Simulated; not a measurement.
Method: DFT PBE, scalar-relativistic, plane waves, PAW. All cells share a 420 eV cutoff and Γ-centred k meshes spaced at most about 0.3 Å⁻¹ (about 0.25 or finer for metals, 2π included). No spin polarisation.

All energies are static (0 K, no zero-point motion).

Compare these two cells of SiC₃, each relaxed at this level.

1.

```cif
data_structure
_symmetry_space_group_name_H-M 'P-6m2'
_symmetry_Int_Tables_number 187
_cell_length_a 2.8377
_cell_length_b 2.8377
_cell_length_c 9.1554
_cell_angle_alpha 90.000
_cell_angle_beta 90.000
_cell_angle_gamma 120.000
_cell_volume 63.85
loop_
_atom_site_label
_atom_site_type_symbol
_atom_site_symmetry_multiplicity
_atom_site_Wyckoff_symbol
_atom_site_fract_x
_atom_site_fract_y
_atom_site_fract_z
_atom_site_occupancy
Si1 Si 1 f 0.66667 0.33333 0.50000 1
C1 C 1 c 0.33333 0.66667 0.00000 1
C2 C 1 d 0.33333 0.66667 0.50000 1
C3 C 1 e 0.66667 0.33333 0.00000 1
```

2.

```cif
data_structure
_symmetry_space_group_name_H-M 'P1'
_symmetry_Int_Tables_number 1
_cell_length_a 2.7454
_cell_length_b 4.3532
_cell_length_c 9.8491
_cell_angle_alpha 90.329
_cell_angle_beta 91.097
_cell_angle_gamma 90.000
_cell_volume 117.69
loop_
_atom_site_label
_atom_site_type_symbol
_atom_site_symmetry_multiplicity
_atom_site_Wyckoff_symbol
_atom_site_fract_x
_atom_site_fract_y
_atom_site_fract_z
_atom_site_occupancy
Si1 Si 1 a 0.99185 0.46239 0.52820 1
Si2 Si 1 a 0.48799 0.96166 0.47196 1
C1 C 1 a 0.51008 0.05361 0.99997 1
C2 C 1 a 0.01008 0.55360 0.99987 1
C3 C 1 a 0.49608 0.26436 0.58989 1
C4 C 1 a 0.98375 0.76203 0.41027 1
C5 C 1 a 0.01009 0.22118 0.99996 1
C6 C 1 a 0.51008 0.72118 0.99988 1
```

Task: Which form is favoured at zero pressure, and by what margin per atom?

Result: Cell 2 is lower, by 280 meV/atom. Cell 1 has space group P-6m2 (No. 187), 16.0 Å³/atom and no gap on its mesh; cell 2 has space group P1 (No. 1), 14.7 Å³/atom and a gap of 0.07 eV. Cell 1 and cell 2 both hold C–C nets. Even the lower one lies +0.67 eV/atom against the reference forms of the elements (uncorrected), so neither is stable at this level. In cell 1, Si has 3 C at 1.64 Å; C on its first site is surrounded by 3 C at 1.64 Å; C on its second site is surrounded by 3 Si at 1.64 Å; 1 more site not described. In cell 2, Si on its first site is surrounded by 3 C at 1.73–1.75 Å; Si on its second site is surrounded by 3 C at 1.73–1.75 Å; C on its first site is surrounded by 1 C at 1.45 Å and 2 C at 1.55 Å; 5 more sites not described. Origin: cell 1, invented; cell 2, invented, then shaken at random and relaxed again. Shaken at random and relaxed again, cell 1 falls into cell 2, 280 meV/atom lower, so it is a saddle point or a shallow minimum. The lowest form computed isn't among them: it has Si and C ordered on diamond sites, space group P-4m2 (No. 115), 8.1 Å³/atom and lies 162 meV/atom below the best shown.

No dispersion correction is applied, so the spacing and binding between layers, chains or molecules are poorly described (P-6m2, P1), and this can change margins and order among such cells. Cells without such a test can be saddle points. Some types were kept out of the candidates beforehand, so the set may lack a known form.
